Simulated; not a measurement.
## Na$_{2}$Te (Fm-3m) at 2 levels of theory

One geometry, relaxed with PBE; plane waves with PAW potentials, scalar-relativistic. No spin polarisation. Gaps are the least over mesh and band path; pressure is positive in compression.

```
CELL_PARAMETERS angstrom
0.00000 3.66658 3.66658
3.66658 0.00000 3.66658
3.66658 3.66658 0.00000
ATOMIC_POSITIONS crystal
Na 0.25000 0.25000 0.25000
Na 0.75000 0.75000 0.75000
Te 0.50000 0.50000 0.50000
```

```json
{"level": "PBE", "cutoff (eV)": "420", "k mesh": "6×6×6", "gap (eV)": "2.03", "pressure (GPa)": "0.0"}
```

Task: What comes out on the same cell with r2SCAN?

Result:
| level | cutoff (eV) | k mesh | gap (eV) | pressure (GPa) |
| --- | --- | --- | --- | --- |
| r2SCAN | 500 | 6×6×6 | 2.60 | -0.4 |

Spin-orbit coupling matters for the bands of heavy elements and is left out.

It comes from a database structure that was distorted and then relaxed.

Time and hardware: 3 of the runs behind this (inputs of 3 atoms) needed 7.9 to 55 s of wall time each, on one thread of Arm Neoverse N1. The hosts were shared, and the program was a development build.
